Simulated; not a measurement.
## BeTe$_{2}$ (Ibam)

All numbers below come from DFT PBE, scalar-relativistic, plane waves, PAW.

Settings: cutoff 420 eV, Γ-centred mesh 10×10×10 on the computed 6-atom cell, Gaussian smearing of 0.01 eV; no spin polarisation.

The structure is relaxed at this level of theory with its symmetry kept, and needn't be the ground state of this composition.

```
Be Te
1.0
    -2.30032    5.00066    3.40112
     2.30032   -5.00066    3.40112
     2.30032    5.00066   -3.40112
Be Te
2 4
Direct
  0.75000 0.75000 0.00000
  0.25000 0.25000 0.00000
  0.38535 0.80588 0.19122
  0.88535 0.69412 0.57947
  0.11465 0.30588 0.42053
  0.61465 0.19412 0.80878
```

- Space group: Ibam (No. 72)
- Volume per atom: 176.0 bohr³
- Formation energy from the elements' standard states (uncorrected): -0.126 eV/atom
- Kohn–Sham band gap: 0.20 eV, indirect from T to (0.448, -0.448, -0.448)
- Orbital (Löwdin) character of the top 1 eV of the valence band: Te 5p 91 %, unprojected 6 %
- Orbital (Löwdin) character of the lowest 1 eV of the conduction band: Te 5p 85 %, unprojected 10 %
- Electron masses at the edge by direction of the standard setting (m_e; one valley, along these axes only; no spin-orbit coupling): x: 0.25; y: 0.39; z: 0.94
- Hole masses at the edge by direction of the standard setting (m_e; one valley, along these axes only; no spin-orbit coupling): x: 0.16; y: 0.10; z: 1.3
- Bulk modulus: 31 GPa
- Its pressure derivative: 7.8
- Bader charge by site (e): Be (2 in the cell) 1.44, Te (4 in the cell) -0.72

Spin-orbit coupling is left out, which matters for the bands of heavy elements. The cell holds layers, chains or molecules and no dispersion correction was added, so their binding is poorly described.

The cell was found from a proposed guess, not taken from experiment. Kohn–Sham gaps at this level usually fall short of measured ones. Löwdin shares on free-atom orbitals overweight diffuse shells in the empty bands.

Wall-clock times with 6 atoms in the input, where recorded: PBE cell relaxation (2 runs), 23 s to 2.4 min each; PBE single point, 2.1 min. They ran on one thread of AMD EPYC 9R45 (Zen 5). Launch command: `dft run input.yaml --threads 1 --pin off --max-ram 2560MiB --backend cpu --events-out ev --progress --plain --runs-dir out`. The times give a sense of scale, and aren't a controlled comparison. The hosts were shared, so the times are rough. The program was a development build.
